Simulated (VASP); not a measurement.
A run of VASP 6.6.1 is set up as follows.

Contents of INCAR:

```
  PREC = Accurate
  ENCUT = 520
  EDIFF = 1E-7
  ISMEAR = -1
  SIGMA = 0.05
  LREAL = F
  LASPH = T
  NELM = 100
  ALGO = Fast
  ISIF = 2
  LWAVE = F
  LCHARG = F
  GGA = PE
  NBANDS = 14
```

Contents of KPOINTS:

```
Automatic mesh
0
Gamma
  16 16 16
```

POSCAR

```
F
1.0
    0.0000000000      2.4691510941      2.4691510941
    2.4691510941      0.0000000000      2.4691510941
    2.4691510941      2.4691510941      0.0000000000
F
2
Direct
    0.0000000000      0.0000000000      0.0000000000
    0.2500000000      0.2500000000      0.2500000000
```

Potentials or basis: VASP PAW PBE potentials, release 64 (F).

The run is started by

```bash
$ cat potpaw_PBE.64/F/POTCAR > POTCAR
$ mpirun -np 1 vasp_std > vasp.out
```

What does it give for the pressure?

-1.9 GPa.

What does it give for the band gap on the k mesh?

None (metal or under the smearing width).

The PBE single point behind this (2 atoms in its input) took 21 s of wall time on one MPI rank of Intel Xeon 6975P-C (Granite Rapids). The host was shared, so the time is rough.
